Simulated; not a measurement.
The calculation used DFT PBE, scalar-relativistic, plane waves, PAW. All cells share a 420 eV cutoff and Γ-centred k meshes spaced at most about 0.3 Å⁻¹ (about 0.25 or finer for metals, 2π included). Spin is collinear in cells that carry moments; the others ran without spin or lost their moments.

All energies are static (0 K, no zero-point motion).

**Question.** Which of these relaxed structures of ScTiF₅ is the lowest in energy?
1.
(parallel moments up to 0.8 μB)
Space group P4/mmm (No. 123). a = 5.677 Å, b = 5.677 Å, c = 3.893 Å, α = 90.00°, β = 90.00°, γ = 90.00°
| atom | site | symmetry | x | y | z |
| --- | --- | --- | --- | --- | --- |
| Sc | 1b | 4/mmm | 0.0000 | 0.0000 | 0.5000 |
| Ti | 1d | 4/mmm | 0.5000 | 0.5000 | 0.5000 |
| F | 4k | m.2m | 0.7492 | 0.7492 | 0.5000 |
| F | 1c | 4/mmm | 0.5000 | 0.5000 | 0.0000 |

2.
(no moments)
Space group P4/mmm (No. 123). a = 5.669 Å, b = 5.669 Å, c = 3.878 Å, α = 90.00°, β = 90.00°, γ = 90.00°
| atom | site | symmetry | x | y | z |
| --- | --- | --- | --- | --- | --- |
| Sc | 1b | 4/mmm | 0.0000 | 0.0000 | 0.5000 |
| Ti | 1d | 4/mmm | 0.5000 | 0.5000 | 0.5000 |
| F | 4k | m.2m | 0.7477 | 0.7477 | 0.5000 |
| F | 1c | 4/mmm | 0.5000 | 0.5000 | 0.0000 |

3.
(parallel moments up to 1.1 μB)
Space group P4/mmm (No. 123). a = 3.495 Å, b = 3.495 Å, c = 5.985 Å, α = 90.00°, β = 90.00°, γ = 90.00°
```
atom  site  symmetry       x       y       z
  Sc    1c     4/mmm  0.5000  0.5000  0.0000
  Ti    1b     4/mmm  0.0000  0.0000  0.5000
   F    4i      2mm. 0.0000  0.5000  0.2906
   F    1a     4/mmm  0.0000  0.0000  0.0000
```

**Answer.** 1. The next of these, cell 2, lies 36 meV/atom higher. Counting F atoms around Sc and Ti (those within 1.25 times the shortest such distance or 1.15 times the sum of covalent radii, 1.27 where that leaves under three): cell 1 has Sc 4, Ti 6; cell 2 has Sc 4, Ti 6; cell 3 has Sc 12, Ti 8. All come from invented guesses. The lowest form computed isn't among them: it has space group C2/c (No. 15), 14.8 Å³/atom and lies 48 meV/atom below the best shown.

In such compounds of Ti a zero gap at this level may well be an artefact, since no Hubbard U is applied. The magnetic state reached may not be the lowest. Cells relaxed within their symmetry can be saddle points. Some types were kept out of the candidates beforehand, so the set may lack a known form.
